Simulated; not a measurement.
## Mo3Se4: Mo-97 nuclear quadrupole resonance

Cell: an entry of the Crystallography Open Database (COD), ions relaxed with PBE at fixed cell.

Space group R-3:H (No. 148); a = 9.5450, c = 11.2100 Å, γ = 120.00°.

```
site  Wyckoff  site symmetry       x       y       z
  Mo      18f              1  0.8288  0.8484  0.3944
 Se7      18f              1  0.9615  0.6705  0.4181
Se13       6c             3.  0.0000  0.0000  0.2138
```

One atom of each set is listed; the run and its k-mesh use a cell of 14 atoms with edges of 6.66, 6.66, 6.66 Å.

Method: Kohn–Sham DFT, PBE, plane waves and PAW, with spin–orbit coupling, 420 eV cutoff, Γ-centred 6×6×6 k-points, Fermi–Dirac smearing 0.05 eV.

Mo-97: I = 5/2, Q = 255.0 mb (year-2017 value). Static lattice, zero field.

Problem. The simulated lines lie at 4.52, 6.11 MHz. What are |C_Q|, η and |V_zz| at Mo?

Solution. For I = 5/2 and η = 0 the lines are 3|C_Q|/20 and twice that; η pulls their ratio below 2. Here |C_Q| = 21.8 MHz, η = 0.65 and |V_zz| = 3.53 × 10²¹ V/m². The calculation gives V_zz positive; the lines don't show the sign. The site has 5 Se at 2.54–2.61 Å; also 4 Mo at 2.68–2.83 Å.

With no gap above 0.1 eV, as in a metal, the gradients converge slowly in k; expect changes of a tenth or more on a denser mesh.

Run time: the run behind this (14 atoms in its input) took 5.6 min of wall time on 4 threads of Intel Xeon Platinum 8259CL (Skylake/Cascade Lake), with a peak memory of 6.2 GiB. Command: `dft run input.yaml --threads 4 --pin off --max-ram 8192MiB --backend cpu --events-out ev --progress --plain --runs-dir out`. The host was shared with other jobs. The program was a development build.
